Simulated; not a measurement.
Method: DFT PBE, scalar-relativistic, plane waves, PAW. All cells share a 420 eV cutoff and Γ-centred k meshes spaced about 0.3 Å⁻¹ or finer (0.25 for metals, 2π included). Collinear spin where magnetic atoms keep a moment.

Temperature and zero-point effects are left out.

Compare these two cells of CdCoCl4, each relaxed at this level.

A. (ferromagnetic moments up to 2.5 μB)

```yaml
crystal:
  lattice:
    - [3.84156, -4.22795, 0.00000]
    - [3.84156, 4.22795, 0.00000]
    - [0.00000, 0.00000, 7.14111]
  atoms:
    - { symbol: Cd, position: [0.00000, 0.00000, 0.50000] }
    - { symbol: Co, position: [0.00000, 0.00000, 0.00000] }
    - { symbol: Cl, position: [0.78654, 0.78654, 0.77084] }
    - { symbol: Cl, position: [0.21346, 0.21346, 0.77084] }
    - { symbol: Cl, position: [0.78654, 0.78654, 0.22916] }
    - { symbol: Cl, position: [0.21346, 0.21346, 0.22916] }
```

B. (ferromagnetic moments up to 2.5 μB)

```yaml
crystal:
  lattice:
    - [3.55283, 0.00000, 0.00000]
    - [-1.77642, 3.07684, 0.00000]
    - [0.00000, 0.00000, 14.26561]
  atoms:
    - { symbol: Cd, position: [0.66667, 0.33333, 0.50000] }
    - { symbol: Co, position: [0.66667, 0.33333, 0.00000] }
    - { symbol: Cl, position: [0.33333, 0.66667, 0.61733] }
    - { symbol: Cl, position: [0.33333, 0.66667, 0.38267] }
    - { symbol: Cl, position: [0.00000, 0.00000, 0.89704] }
    - { symbol: Cl, position: [0.00000, 0.00000, 0.10296] }
```

**Question.** Which form is favoured at zero pressure, and by what margin per atom?

**Answer.** A is lower, by 33 meV/atom. A has space group Cmmm (No. 65), 38.7 Å³/atom and a gap of 0.43 eV on its mesh; B has space group P-6m2 (No. 187), 26.0 Å³/atom and no gap. Counting Cl atoms around Cd and Co (those within 1.25 times the shortest such distance or 1.15 times the sum of covalent radii), A has Cd 4, Co 4 and B has Cd 6, Co 6. In A, around Cd lie 4 Cl at 2.54 Å; Co is surrounded by 4 Cl at 2.32 Å; Cl has 1 Co at 2.32 Å and 1 Cd at 2.54 Å. In B, Cd has 6 Cl at 2.65 Å; around Co lie 6 Cl at 2.52 Å; Cl on its first site has 3 Cd at 2.65 Å; 1 more site not described. Both come from trial cells of a structure search, whose lowest cell (Cmmm, 23.3 Å³/atom) lies 90 meV/atom below the lower of the two.

Weakly bound directions are ill-defined at this level, which has no dispersion term (Cmmm, P-6m2), and this can change margins and order among such cells. Kohn–Sham gaps at this level usually fall short of measured ones. No Hubbard U is applied to the open shell of Co. The magnetic state reached may not be the lowest. In such compounds a missing gap is often an artefact of a semilocal functional without U, since the open shell pins the Fermi level. Cells relaxed within their symmetry can be saddle points. Some types were kept out of the candidates beforehand, so the set may lack a known form.

Run times: 3 of the runs behind this (PBE cell relaxation; inputs of 6 atoms) needed 8.5 to 12 min of wall time each, on one thread of Arm Neoverse V1. Launch command: `dft run input.yaml --threads 1 --pin off --max-ram 2560MiB --backend cpu --events-out ev --progress --plain --runs-dir out`. The hosts were shared, so the times are rough. The program was a development build.
